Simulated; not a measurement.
The calculation used DFT PBE, scalar-relativistic, plane waves, PAW. Settings: cutoff 420 eV, Γ-centred meshes spaced at most about 0.3 Å⁻¹, and about 0.25 Å⁻¹ or finer for metals (2π included), Gaussian smearing. No spin polarisation.

Each guess is relaxed in cell and atoms at zero pressure, on a coarse mesh first where it starts far from rest and then on a converged one. The steps can't lower the symmetry of the start, but it can rise. Energies are static (0 K, no zero-point motion).

Two unrelaxed guesses for Sr3Zn2H:

Guess 1.

Space group P4mm (No. 99). a = 3.776 Å, b = 3.776 Å, c = 8.030 Å, α = 90.00°, β = 90.00°, γ = 90.00°
```
atom  site  symmetry       x       y       z
  Sr    2c      2mm. 0.5000  0.0000  0.9999
  Sr    1b       4mm  0.5000  0.5000  0.3771
  Zn    1b       4mm  0.5000  0.5000  0.7366
  Zn    1a       4mm  0.0000  0.0000  0.2649
   H    1a       4mm  0.0000  0.0000  0.6218
```

Guess 2.

Space group P4/mmm (No. 123). a = 6.182 Å, b = 6.182 Å, c = 3.864 Å, α = 90.00°, β = 90.00°, γ = 90.00°
```
atom  site  symmetry       x       y       z
  Sr    2f      mmm. 0.0000  0.5000  0.0000
  Sr    1a     4/mmm  0.0000  0.0000  0.0000
  Zn    1d     4/mmm  0.5000  0.5000  0.5000
  Zn    1c     4/mmm  0.5000  0.5000  0.0000
   H    1b     4/mmm  0.0000  0.0000  0.5000
```

Question: Where do they end, and which end is lower?

Answer: Guess 1 ends lower, by 146 meV/atom. Guess 1: P4mm at 19.1 Å³/atom → P4mm at 37.9 Å³/atom; Guess 2: P4/mmm at 24.6 Å³/atom → P4/mmm at 38.6 Å³/atom. Counting Sr or Zn atoms around H (for each partner element, those within 1.25 times its shortest distance or 1.15 times the sum of covalent radii, where it is the nearest in units of that sum or under 1.3), the end of guess 1 has H 1 and the end of guess 2 has H 2. End of guess 1. Conventional cell: a = 5.131 Å, c = 8.628 Å. Around Sr on a site of symmetry 2mm lie 4 Zn at 3.22–3.31 Å and 4 Sr at 3.63 Å; Zn on its first site has 5 Sr at 3.22–3.23 Å; around H lie 1 Zn at 1.65 Å and 4 Sr at 3.64 Å; 2 more sites not described. End of guess 2. Conventional cell: a = 7.040 Å, c = 4.677 Å. Around Sr on a site of symmetry mmm lie 2 Sr at 3.52 Å and 2 Zn at 3.52 Å; around Zn on its first site lie 2 Zn at 2.34 Å; H is surrounded by 2 Sr at 2.34 Å; 2 more sites not described.

Ends held by symmetry can be saddle points. Neither end is the lowest form computed: that has space group P4/mmm (No. 123) and lies 279 meV/atom below the better end. Even the lowest of the cells shown lies +0.21 eV/atom against the elements. With hydrogen, zero-point motion can shift such differences by 10 meV/atom or more. Some candidate types were left out of the draw beforehand, so a known form may be missing.
